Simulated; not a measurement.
Crystal: GePd.

```xyz
2
Lattice="3.1717 0.0000 0.0000 0.0000 3.1717 0.0000 0.0000 0.0000 3.1717" Properties=species:S:1:pos:R:3 pbc="T T T"
Ge    0.0000    0.0000    0.0000
Pd    1.5858    1.5858    1.5858
```

The cell was built by a generator and needn't be a form met in nature.

Program: an electronic-structure code. Alike in all runs: task band structure; potentials or basis built-in PAW; no spin polarisation; cell as given; k mesh 5 × 5 × 5; smearing fermi-dirac 0.05 eV; the mesh is coarse, so values aren't converged.

Task: Order these runs on this cell by their pressure, lowest first.
A. level LDA; cutoff (eV) 420
B. level RPBE; cutoff (eV) 420
C. level BLYP; cutoff (eV) 420
D. level r2SCAN; cutoff (eV) 500
E. level PBEsol; cutoff (eV) 420

Result: A (-11.4 GPa), E (-7.9 GPa), D (-5.0 GPa), B (1.7 GPa), C (7.7 GPa).

Caveats: all runs use coarse meshes; the PAW data sets come from PBE, with cores solved anew for the run's functional, which leaves a small shift of forces and pressure.

Runs at the PBE level aren't shown here.

Wall time of the runs with 2 atoms in the input: RPBE band structure, 1.1 s; BLYP band structure, 1.2 s; PBEsol band structure, 1.2 s; LDA band structure, 1.6 s; r2SCAN band structure, 2 s. They ran on 2 threads of Arm Neoverse V1. Each time covers all that its run computed. The hosts were shared, and the program was a development build.
